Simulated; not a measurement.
## Fe-57 Mössbauer parameters in FeBiO3 under strain

Cell: a structure deposited in the COD, relaxed with PBE at fixed cell and then changed (z stretched by 1 %, ions relaxed).

```
Fe Bi O
1.0
     2.78986    1.61073    4.67027
    -2.78986    1.61073    4.67027
     0.00000   -3.22146    4.67027
Fe Bi O
2 2 6
Direct
  0.78394 0.78394 0.78394
  0.28394 0.28394 0.28394
  0.00203 0.00203 0.00203
  0.50203 0.50203 0.50203
  0.05915 0.47256 0.60642
  0.47256 0.60642 0.05915
  0.60642 0.05915 0.47256
  0.10642 0.97256 0.55915
  0.55915 0.10642 0.97256
  0.97256 0.55915 0.10642
```

Atom numbers follow the list; atoms alike are taken as one site, whose name carries the number of the first.

All values are calculated (DFT, PBE, plane waves and PAW, scalar-relativistic, collinear spin, 420 eV cutoff, Γ-centred 8×8×8 k-points, Fermi–Dirac smearing 0.05 eV), not measured. Start moments as typed (μB): 5 on each Fe, none on the rest. The program fits them to the shells of the files, so those used differ somewhat.

Isomer shifts (against α-Fe) follow from the electron density at the nucleus, δ = α(ρ − ρ₀), with α = -0.366 mm s⁻¹ a₀³ and ρ₀ = 14904.00 a₀⁻³ from a line fitted to 10 measured compounds at this level of theory (rms miss 0.11 mm/s). ΔE_Q = ½eQV_zz(1 + η²/3)^½ with Q = 0.160 b for the 14.4 keV state. B_c is the Fermi-contact field along the atom's own moment; orbital and dipolar fields are not included.

(1) Where do the absorption lines lie when the magnetic splitting is averaged out (above the ordering temperature, with the gradients of this state)?

(2) And the six lines of Fe from the contact field alone, leaving the quadrupole term aside?

Results:

(1) Fe (2 atoms a cell): δ = 0.58, |ΔE_Q| = 0.04 mm/s, a doublet too narrow to resolve, seen as one line at 0.58 mm/s.

(2) With |B_c| = 18.2 T and nuclear moments 0.090604 and -0.15532 μN the lines lie at -2.35, -1.11, 0.12, 1.05, 2.28, 3.51 mm/s, in the ratio 3:2:1:1:2:3 for a powder.

Runs of this kind can end above the lowest electronic state. The run finds no gap above 0.1 eV (a metal, or nearly one), so the gradients can move by 10 % or more with the k-mesh. Semilocal functionals can leave a metal where correlation in the d or f shell opens a gap in the real compound, and that would change the values at and beside Fe. With these PAW files V_zz is typically within 2 to 3 % of all-electron values, but misses above 10 % occur on Fe. Measured BiFeO3 orders antiferromagnetically, but in this run all moments are parallel, as the start or the cell imposes: fields and spin densities carried over to other atoms belong to this order alone, and gaps, moments and gradients can differ too. Semilocal functionals underestimate the core's spin polarisation, so contact fields of ionic iron come out too small in magnitude. On Fe B_c is a small difference of large parts, and can be wrong severalfold and even in sign.

The relaxation (5 steps) took 2.9 min of wall time (10 min of CPU time) and 1.3 GiB at its peak, on 4 threads of Intel Xeon Platinum 8488C (Sapphire Rapids) (x86_64; 16 cores open to the job, memory cap 8.0 GiB, no GPU), a shared host with a load of 0.7 a core.
